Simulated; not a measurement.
CsH, DFT, PBE, all-electron LAPW, scalar-relativistic, run on 1 thread of Intel(R) Xeon(R) Platinum 8259CL CPU @ 2.50GHz (Skylake/Cascade Lake) on a shared host.

The cell was built from the zincblende type and relaxed in the same program; it needn't be a known or the stable phase. The listed cell was then made from it by scaling, straining or moving an atom.

Command: `dft run input.yaml --threads 1 --pin off --max-ram 2048MiB --backend cpu --events-out ev --progress --plain --runs-dir out`

```yaml
crystal:
  lattice:
    - [0.0, 3.4289443887, 3.4289443887]
    - [3.4289443887, 0.0, 3.4289443887]
    - [3.4289443887, 3.4289443887, 0.0]
  atoms:
    - { symbol: Cs, position: [0.0, 0.0, 0.0] }
    - { symbol: H, position: [0.25, 0.25, 0.25] }
kpoints:
  mp_grid: { grid: [11, 11, 11] }
scf:
  occupations: { method: fermi_dirac, width: 0.05 }
hamiltonian:
  xc: pbe
  pseudopotentials: { kind: all_electron, lapw: { basis_error: 0.0005 } }
output:
  forces: true
  stress: true
  eigenvalues: true
```

(1) How large is the problem that the program sets up?

(2) Estimate the wall time and the peak memory.

(3) And the same cell and mesh by PAW (frozen-core files), asked for forces, stress, eigenvalues, efg, on the same hardware?

(4) And the same cell and mesh by crystal-made all-electron datasets, asked for forces, stress, eigenvalues, efg, on the same hardware?

Answers

(1) 56 irreducible k-points, 259 plane waves at Γ, 18 bands.

(2) 11 s of wall time for 7 SCF iterations, with a peak of 0.35 GiB. Times on shared machines scatter by tens of per cent.

(3) 6.2 s, peak memory 0.54 GiB.

(4) 9.7 s, peak memory 0.51 GiB.
